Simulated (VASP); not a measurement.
Input of a VASP 6.6.1 run:

File INCAR:

```
SYSTEM = CdO
ALGO = Fast
EDIFF = 1E-7
EDIFFG = -0.002
ENCUT = 520
GGA = PE
IBRION = 2
ISIF = 3
ISMEAR = 0
LASPH = .True.
LCHARG = .False.
LREAL = .False.
LWAVE = .False.
NELM = 80
NSW = 80
PREC = Accurate
PSTRESS = 1125.0
SIGMA = 0.1
```

KPOINTS

```
k-points
0
Gamma
  10 10 10
  0 0 0
```

File POSCAR:

```
CdO                                     
1.0
    2.6080215291      0.0000000000     -0.0000000000
    0.0000000000      2.6080215291     -0.0000000000
    0.0000000000      0.0000000000      2.6080215291
  Cd              O             
     1     1
Direct
     0.0000000000000000    0.0000000000000000    0.0000000000000000
     0.5000000000000000    0.5000000000000000    0.5000000000000000
```

Potentials or basis: VASP PAW PBE potentials, release 64 (Cd, O).

Command:

```console
$ cat potpaw_PBE.64/Cd/POTCAR potpaw_PBE.64/O/POTCAR > POTCAR
$ mpirun -np 1 vasp_std > vasp.out
```

Q: What does it give for the band gap on the k mesh?

A: None (metal or under the smearing width).

The path:
| step | energy change (eV) | largest force (eV/Å) | pressure (GPa) | volume (Å³) |
| --- | --- | --- | --- | --- |
| 1 | 0.0000 | 0.0000 | 112.55 | 17.74 |
| 2 | -0.0047 | 0.0000 | 112.35 | 17.75 |
| 3 | -0.0011 | 0.0000 | 112.51 | 17.74 |

Caveat: the cell is relaxed towards a set pressure, so the enthalpy falls and the energy may rise.

Run time: the PBE cell relaxation behind this (2 atoms in its input) took 11 s (wall time) on one MPI rank of Intel Xeon Platinum 8488C (Sapphire Rapids). The host was shared with other jobs, which can slow a run.
